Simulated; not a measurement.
Run, YbAs

The input, for the program (plane waves, PAW):

```yaml
crystal:
  lattice:
    - [0.0, 2.734955, 2.734955]
    - [2.734955, 0.0, 2.734955]
    - [2.734955, 2.734955, 0.0]
  atoms:
    - { symbol: Yb, position: [0.0, 0.0, 0.0] }
    - { symbol: As, position: [0.5, 0.5, 0.5] }
kpoints:
  mp_grid: { grid: [6, 6, 6], shift: [0.0, 0.0, 0.0] }
  band_path:
    path:
      - [0.375, 0.375, 0.75]
      - [0.0, 0.0, 0.0]
      - [0.5, 0.5, 0.5]
      - [0.5, 0.25, 0.75]
      - [0.5, 0.0, 0.5]
    npoints: 13
magnetization:
  spin_polarized: false
scf:
  occupations: { method: fermi_dirac }
  lower_state_search: "off"
  max_iter: 200
hamiltonian:
  pseudopotentials: { kind: paw }
  xc: r2scan
basis:
  ecutwfc: 500
  fft_grid_basis: typed
output:
  forces: true
  stress: true
  eigenvalues: true
  bader: true
  populations: true
  elf: true
  write_potential: true
  volumetric_format: npy
  dos:
    e_range: [-12, 8]
    de: 0.05
    projected: { site_lists: { As: [As], Yb: [Yb] } }
checkpoint:
  read: saved_state
```

The run starts from an earlier solution of this cell. 

Parts of the output:

```
Yb: projections on atomic orbitals take those of the free atom [Kr 4d10] 4f14 5s2 5p6 5d0 6s2, of charge +0.00 (hamiltonian.pseudopotentials.projection_atoms); the dataset's partial waves leave at most 1.5e-4 of an orbital's norm unspanned inside its sphere
Pseudopotentials: kind: paw
Pseudopotential: Yb, paw, valence charge 24, recommended cutoff 500 eV (meta_gga), Yb.paw
Pseudopotential: As, paw, valence charge 15, recommended cutoff 500 eV (meta_gga), As.paw
Functional definition: r2SCAN
  exchange = r2scan_x(k0 = k0, k1 = k1, a1 = a1)
  correlation = r2scan_c
Crystal: 2 atoms, lattice volume = 40.915 Å³
Basis set: ecut = 500 eV, 1037 PW (Γ), exchange–correlation on 120×120×120 points (64 copies of the dense FFT grid, shifted against one another)
Bands: 24, of which v1, the nominal top of the filled ones, is band 20 counted from 1 (19 counted from 0)
Symmetry: 48 space group operations
Space group: Fm-3m (ITA 225), of the structure as read, at distance tolerance 3.4e-5 Å
k-points: 16 of 216
Initial density: read from a saved state, or passed on in memory by an earlier SCF of this step, an earlier step, the calling program or the single point that the run made first
Functional: x = r2scan, c = r2scan; τ floored in thin density (d = 2e-4 eV/Å³)
SCF iter   1: F=-18672.9831 eV  Δρ=7.87e-4  dr2=1.75e-4  dr2_τ=7.40e-4
SCF iter   2: F=-18672.9822 eV  Δρ=1.45e-3  dr2=7.02e-4  dr2_τ=7.52e-6  recentre
SCF iter   3: F=-18672.9833 eV  Δρ=5.86e-4  dr2=1.03e-4  dr2_τ=8.92e-6
SCF iter   4: F=-18672.9833 eV  Δρ=2.77e-4  dr2=1.93e-5  dr2_τ=2.71e-6
SCF iter   5: F=-18672.9833 eV  Δρ=1.25e-4  dr2=6.47e-6  dr2_τ=9.01e-8
SCF iter   6: F=-18672.9833 eV  Δρ=1.64e-4  dr2=1.01e-5  dr2_τ=1.92e-7
SCF iter   7: F=-18672.9833 eV  Δρ=3.57e-5  dr2=6.01e-7  dr2_τ=2.58e-8
SCF iter   8: F=-18672.9833 eV  Δρ=2.43e-5  dr2=2.86e-7  dr2_τ=1.25e-8
SCF iter   9: F=-18672.9833 eV  Δρ=1.08e-5  dr2=7.79e-8  dr2_τ=2.60e-9
Free energy (F): -18672.9833 eV
Harris-Foulkes:  -18672.9833 eV  (|F-HF|=1.34e-8)
Internal energy: -18672.8664 eV  (E = F + TS)
E sigma→0 (E₀):  -18672.9249 eV
Entropy (-TS):   -0.1170 eV (-58.492 meV/atom)
Fermi energy:    14.3356 eV
--- Stress (GPa, compression-positive) ---
       14.7418       0.0000       0.0000
        0.0000      14.7418       0.0000
        0.0000       0.0000      14.7418
  P = ⅓ Tr σ = 14.7418 GPa (147.418 kbar)
--- Bader charges: 2 sites ---
  site symbol  charge [e]  shift [e]
     0     Yb      1.4790     0.0002
     1     As     -1.4790     0.0002
```

Origin: a known structure type with other elements, at an estimated volume, so it need not be a known compound. Caveats: no spin polarisation, so a magnetic state may lie lower; the k mesh is coarse if the cell is a metal; f levels without a U or exact exchange are poorly placed.

Timing: the run behind this (2 atoms in its input) needed 12 s (wall time) on one thread (processor not recorded). The program was a development build.
